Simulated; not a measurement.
**Structure search: one Ir₄Pt candidate**

All numbers below come from DFT PBE, scalar-relativistic, plane waves, PAW. Cutoff 420 eV, Gaussian smearing, Γ-centred meshes. Cell and atoms relax first on a coarse mesh, the cell is then made exact in the group found at 0.06 to 0.08 Å, and last on a converged mesh; the steps can't lower the symmetry of their start. No spin polarisation.

The guess for Ir₄Pt was made by a generator: species swapped into a database cell of Co4H (P-3m1, No. 164), with Ir on the Co sites and Pt on the H sites. Its size is a rough estimate.

```cif
data_structure
_symmetry_space_group_name_H-M 'P 1'
_symmetry_Int_Tables_number 1
_cell_length_a 2.8628
_cell_length_b 2.8628
_cell_length_c 9.2052
_cell_angle_alpha 90.000
_cell_angle_beta 90.000
_cell_angle_gamma 120.000
_cell_volume 65.33
loop_
_atom_site_label
_atom_site_type_symbol
_atom_site_fract_x
_atom_site_fract_y
_atom_site_fract_z
_atom_site_occupancy
Ir1 Ir 0.33333 0.66667 0.86586 1
Ir2 Ir 0.33333 0.66667 0.37680 1
Ir3 Ir 0.66667 0.33333 0.13414 1
Ir4 Ir 0.66667 0.33333 0.62320 1
Pt1 Pt 0.00000 0.00000 0.00000 1
```

Formation energies are uncorrected and refer to the elements' standard structures at the same level.

Problem. Which structure results?

Solution. The symmetry stays P-3m1 (No. 164). The volume per atom grows by 12.8 %, from 13.1 to 14.7 Å³. The shortest distance goes from 2.06 Å (Ir–Pt) to 2.71 Å (Ir–Ir). The ratio c/a of the conventional cell changes by a factor of 1.26. Conventional cell: a = 2.756 Å, c = 11.204 Å. Ir on its first site is surrounded by 9 Ir at 2.71–2.76 Å and 3 Pt at 2.79 Å; around Ir on its second site lie 12 Ir at 2.71–2.76 Å; Pt is surrounded by 6 Pt at 2.76 Å and 6 Ir at 2.79 Å.

```cif
data_structure
_symmetry_space_group_name_H-M 'P-3m1'
_symmetry_Int_Tables_number 164
_cell_length_a 2.7565
_cell_length_b 2.7565
_cell_length_c 11.2040
_cell_angle_alpha 90.000
_cell_angle_beta 90.000
_cell_angle_gamma 120.000
_cell_volume 73.73
loop_
_atom_site_label
_atom_site_type_symbol
_atom_site_symmetry_multiplicity
_atom_site_Wyckoff_symbol
_atom_site_fract_x
_atom_site_fract_y
_atom_site_fract_z
_atom_site_occupancy
Ir1 Ir 2 d 0.33333 0.66667 0.79576 1
Ir2 Ir 2 d 0.33333 0.66667 0.39980 1
Pt1 Pt 1 a 0.00000 0.00000 0.00000 1
```

Problem. How does it come out in energy, and is it a metal?

Solution. The formation energy is +0.06 eV/atom and the gap on the 12×12×4 mesh of the 5-atom cell is 0 eV (a metal).

A positive value: parting into the elements would lower its energy.

The last run used Gaussian smearing of 0.10 eV. These runs have no spin–orbit coupling, which can matter for Ir and Pt. A later test with randomly moved atoms came back to the same energy, though modes that don't fit the test's cell weren't probed.

Wall time of the runs with 5 atoms in the input, where recorded: PBE single point, 7.7 s; PBE cell relaxation (2 runs), 44 to 52 s each. They ran on one thread of Intel Xeon Platinum 8488C (Sapphire Rapids). Launch command: `dft run input.yaml --threads 1 --pin off --max-ram 2560MiB --backend cpu --events-out ev --progress --plain --runs-dir out`. The times give a sense of scale, and aren't a controlled comparison. The hosts were shared, and the program was a development build.
